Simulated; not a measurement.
# LaN: a single-point run

Aim: a sound single-point run of LaN. The structure is shown as the input types it. The cell is built on a prototype (zincblende) and needn't be the phase found in nature.

Program: an electronic-structure code. Level of theory: density functional or hybrid calculation with the settings of its input, plane waves (as first typed). These are calculated values, not measurements.

1 further run of the same task is left out (for a known fault of the program).

**1. The structure to begin with**

It takes space group F-43m (No. 216, cubic). The conventional cell has a = 5.605 Å, b = 5.605 Å, c = 5.605 Å, α = 90.00°, β = 90.00°, γ = 90.00°. Around La (site symmetry -43m) lie 4 N at 2.43 Å. N (site symmetry -43m) is surrounded by 4 La at 2.43 Å.

Structure file:

```xyz
2
Lattice="0.0000 2.8024 2.8024 2.8024 0.0000 2.8024 2.8024 2.8024 0.0000" Properties=species:S:1:pos:R:3 pbc="T T T"
La    0.0000    0.0000    0.0000
N     1.4012    1.4012    1.4012
```

**2. Input and run**

The input, input.yaml:

```yaml
crystal:
  lattice:
    - [0.0, 2.8023844601, 2.8023844601]
    - [2.8023844601, 0.0, 2.8023844601]
    - [2.8023844601, 2.8023844601, 0.0]
  atoms:
    - { symbol: La, position: [0.0, 0.0, 0.0] }
    - { symbol: "N", position: [0.25, 0.25, 0.25] }
kpoints:
  mp_grid: { grid: [6, 6, 6] }
hamiltonian:
  xc: pbesol
scf:
  occupations: { method: fixed }
  n_extra_bands: 4
  max_iter: 75
output:
  forces: true
  stress: true
  eigenvalues: true
basis:
  ecutwfc: 40
```

Started as:

```
$ dft run input.yaml --threads 4 --pin off --max-ram 3686MiB --backend cpu --events-out ev --progress --plain --runs-dir out
```

What happens when this is run?

This run ends as converged, with warnings (band overlap at count, cutoff below recommended, metallic iterate). It gives a pressure of -359 GPa, which is large.

In the input, basis.ecutwfc is 40. The cutoff lies far under what these potentials need. The potentials' recommended cutoff is 420 eV.

The test: delete basis.ecutwfc (the default then holds).

Time and hardware: of two timed runs behind this (inputs of 2 atoms), the shorter needed 2 s of wall time and the longer 3.6 s, on 4 threads (processor not recorded). For example: PBEsol single point, 3.6 s. The program was a development build.
